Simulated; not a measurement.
# Computed properties of Al₃SbN₂ (ordering on zincblende)

All numbers come from an electronic-structure code. All values are calculated for a non-magnetic cell, which may be hypothetical.

Structure: Al₃SbN₂, ordered on the zincblende lattice (Imm2) with 6 atoms a cell, at its r2SCAN minimum. The symmetry is Imm2 (No. 44, orthorhombic); a = 3.116 Å, b = 10.967 Å, c = 5.059 Å in the conventional setting, 14.41 Å³ an atom. Around N lie 4 Al at 1.89–2.04 Å; around Al lie 3 N at 1.89–1.90 Å and 1 Sb at 2.69 Å; around Sb lie 6 Al at 2.69–3.11 Å and 2 Sb at 3.12 Å; around Al lie 2 N at 2.04 Å and 4 Sb at 2.84–3.11 Å.

```
N Al Sb
1.0
    -1.55820    5.48333    2.52940
     1.55820   -5.48333    2.52940
     1.55820    5.48333   -2.52940
N Al Sb
2 3 1
Direct
  0.29669 0.98159 0.31510
  0.66649 0.98159 0.68490
  0.47960 0.68747 0.79213
  0.89533 0.68747 0.20787
  0.44026 0.94026 0.50000
  0.97161 0.97161 0.00000
```

Relaxed lattice by functional, symmetry kept:
```
functional  k mesh  a (Å)   b (Å)  c (Å)  volume (Å³/atom)
       PBE   8×8×8  3.137  11.042  5.103             14.73
    r2SCAN   8×8×8  3.116  10.967  5.059             14.41
```

Gaps on the r2SCAN cell, each the least over its mesh and the special points:
```
  level    k mesh             gap (eV)  kind  edges  least direct gap (eV)        rough cost
    PBE  10×10×10  none (overlap 2.77)     –      –                      –   60 core-seconds
PBE+SOC  10×10×10  none (overlap 2.78)     –      –                      –    4 core-minutes
 r2SCAN  10×10×10  none (overlap 3.10)     –      –                      –  100 core-seconds
```
All runs use a smearing of 0.02 eV.
Wave cutoffs: 420 eV, 500 eV (r2SCAN).
Points off the special ones are mesh points or PBE's searched band edges, reused at the other levels.
Costs come from shared machines and give only the order; PBE's includes the band path. The runs had 4 threads of Arm Neoverse V1, with other jobs on the host.

r2SCAN gives no gap: the lowest nominally empty band dips 3.10 eV below the top of the last filled one (its bottom at X–F₀ (0.50 of the way from X), the top at Γ–Λ₀ (0.80 of the way from Γ)), so the cell is a metal or semimetal at this level. With PBE+SOC the bands overlap by 2.78 eV (counted from 1, band 34 peaks at Γ–Λ₀ (0.80 of the way from Γ) and band 35 bottoms out at X–F₀ (0.50 of the way from X)): no gap.

No level opens a gap, but no hybrid is among them, and semilocal functionals can close a real gap.

Only the levels marked +SOC include spin-orbit coupling.
